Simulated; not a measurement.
Single point with PBEsol, no spin polarisation. Cutoff 420 eV, PAW datasets, 5×5×5 Γ-centred k mesh, tetrahedron filling.

Computed maps in the lattice plane spanned by b (left to right, 5.90 Å, 18 points from zero) and c (bottom to top, 5.90 Å, 18 points from zero), 90° apart, at height 0.000 along a. The fields are smooth PAW ones with compensation charges, not the true ones near nuclei.

Valence density. Digits on a logarithmic scale: 0 up to 0.03 e/Å³, each further digit a factor of 1.6, 9 from 1.3 e/Å³ up:
```
999644456899976699
997543356899976569
665433346799765456
666543345677654445
677654445666543345
799765456665433346
899976569997543356
899976699999644456
788766699999655667
766655699999666777
655444579997667777
644344566665567777
543345666544456776
544456776543345666
665567777644344566
997667777655444579
999666777766655699
999655667788766699
```

ELF. Ten even steps from '0' (0.08) to '9' (0.73):
```
642112357765898224
221110146755898312
112210037888886311
677530037898863224
898863224677530037
888886311112210037
755898312221110146
765898224642112357
877886126962136789
976663124641168899
853222111221389999
730013421111489998
620036886311379998
311379998620036886
111489998730013421
221389999853222111
641168899976663124
962136789877886126
```

Problem. The cell is NiAsSe. Which atoms lie within 0.2 Å of this plane, and where (fractions of b and c)?

Solution. Ni at (0.00, 0.00), Ni at (0.50, 0.50). The whole cell:
```xyz
12
Lattice="5.9044 0.0000 0.0000 0.0000 5.9044 0.0000 0.0000 0.0000 5.9044" Properties=species:S:1:pos:R:3 pbc="T T T"
Se    3.8084    3.8084    3.8084
Se    5.0483    2.0961    0.8561
Se    0.8561    5.0483    2.0961
Se    2.0961    0.8561    5.0483
As    2.4208    2.4208    2.4208
As    0.5314    3.4836    5.3730
As    5.3730    0.5314    3.4836
As    3.4836    5.3730    0.5314
Ni    0.0000    0.0000    0.0000
Ni    2.9522    0.0000    2.9522
Ni    2.9522    2.9522    0.0000
Ni    0.0000    2.9522    2.9522
```

Origin: a known structure type with other elements, at an estimated volume, so it need not be a known compound. Caveats: empty levels are not fully converged; no spin polarisation, so a magnetic state may lie lower; atoms or cell far from equilibrium.

The run behind this (12 atoms in its input) needed 4.9 min (wall time) on one thread (processor not recorded). The program was a development build.
